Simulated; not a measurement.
# Nb2N: the cost of one run

Program: an electronic-structure code. Level of theory: DFT PBE, scalar-relativistic, plane waves, PAW. These are calculated values, not measurements.

18 further runs of the same task are left out: 18 set aside as unsound or not needed. Runs told in other sessions of the task aren't counted.

## Step 1: The starting structure

Symmetry: P-3m1, No. 164, trigonal system. Conventional cell: a = 3.141 Å, b = 3.141 Å, c = 4.846 Å, α = 90.00°, β = 90.00°, γ = 120.00°. Around Nb (site symmetry 3m) lie 3 N at 2.17 Å. N (site symmetry -3m) has 6 Nb at 2.17 Å in its first shell of neighbours.

As a file:

```cif
data_structure
_symmetry_space_group_name_H-M 'P-3m1'
_symmetry_Int_Tables_number 164
_cell_length_a 3.1409
_cell_length_b 3.1409
_cell_length_c 4.8455
_cell_angle_alpha 90.000
_cell_angle_beta 90.000
_cell_angle_gamma 120.000
_cell_volume 41.40
loop_
_atom_site_label
_atom_site_type_symbol
_atom_site_symmetry_multiplicity
_atom_site_Wyckoff_symbol
_atom_site_fract_x
_atom_site_fract_y
_atom_site_fract_z
_atom_site_occupancy
Nb1 Nb 2 d 0.66667 0.33333 0.25339 1
N1 N 1 b 0.00000 0.00000 0.50000 1
```

It goes back to an entry of the Materials Project, which need not be the stable form.

This cell was relaxed beforehand with the same method: volume 13.80 Å³/atom, gap on the mesh none (metal).

## Step 2: What is varied

The energy is mapped over the lattice constants a and c of the conventional cell.

- lattice constant a (and b): 7 values from 2.921 to 3.361 Å
- lattice constant c: 7 values from 4.603 to 5.088 Å

Nothing else is relaxed (fractional coordinates fixed). Energies count from the relaxed crystal. Points are written as (first, second).

## Step 3: Grid point (2.921 Å, 5.088 Å)

Input file input.yaml:

```yaml
crystal:
  lattice:
    - [2.921, 0.0, 0.0]
    - [-1.4605, 2.5296602045, 0.0]
    - [0.0, 0.0, 5.0878]
  atoms:
    - { symbol: Nb, position: [0.6666666667, 0.3333333333, 0.253392101] }
    - { symbol: Nb, position: [0.3333333333, 0.6666666667, 0.746607899] }
    - { symbol: "N", position: [0.0, 0.0, 0.5] }
basis:
  ecutwfc: 520.0
kpoints:
  mp_grid: { grid: [15, 15, 8] }
hamiltonian:
  xc: pbe
  pseudopotentials: { kind: paw, paw: { folder: soft_1 } }
scf:
  occupations: { method: gaussian, width: 0.15 }
output:
  forces: true
  stress: true
  eigenvalues: true
```

The run is started by

```
$ dft run input.yaml --threads 2 --pin off --max-ram 4096MiB --backend cpu --events-out ev --progress --plain --runs-dir out
```

What time and memory should one allow on 2 threads of Arm Neoverse N1, shared host?

About 9 s, with a peak of 0.42 GiB.
